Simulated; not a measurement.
Cu Kα1 powder pattern (kinematic, no thermal factors).
2θ (°) (relative intensity): 18.23 (6), 25.20 (2), 26.55 (2), 31.28 (100), 33.48 (27), 36.93 (50), 40.58 (2), 42.36 (10), 44.40 (5), 45.24 (2), 51.74 (29), 54.68 (26), 55.31 (1), 61.71 (18), 63.04 (35), 65.25 (12), 65.65 (14), 70.34 (3), 76.04 (1), 78.61 (5), 80.34 (1), 84.66 (10), 87.83 (13), 88.19 (4)

The pattern is computed from a structure relaxed with DFT PBE, scalar-relativistic, plane waves, PAW. No spin polarisation. Its elements are Ge, O, Sn.

**Question.** Give the structure.

**Answer.** SnGe₃O₈.
Space group R-3:H (No. 148). a = 7.062 Å, b = 7.062 Å, c = 8.024 Å, α = 90.00°, β = 90.00°, γ = 120.00°
```
atom  site  symmetry       x       y       z
  Sn    3b       -3. 0.0000  0.0000  0.5000
  Ge    9d        -1  0.8333  0.6667  0.1667
   O   18f         1  0.7098  0.7489  0.6161
   O    6c        3. 0.0000  0.0000  0.1785
```

A pattern alone doesn't exclude other cells with like lines; this is the one computed.

Another cell of SnGe3O8 relaxed alike, in Cmmm, lies 147 meV/atom lower, so this cell isn't the stable form at this level.

The structure comes from a generated guess; another structure or a mixture of phases may lie lower.

Wall time of the runs with 12 atoms in the input, where recorded: PBE single point, 2.6 min; PBE cell relaxation (2 runs), 4.7 to 4.8 min each. They ran on one thread of Intel Xeon at 2.5 GHz (Skylake/Cascade Lake). This isn't a like-for-like benchmark. The hosts were shared with other jobs. The program was a development build.
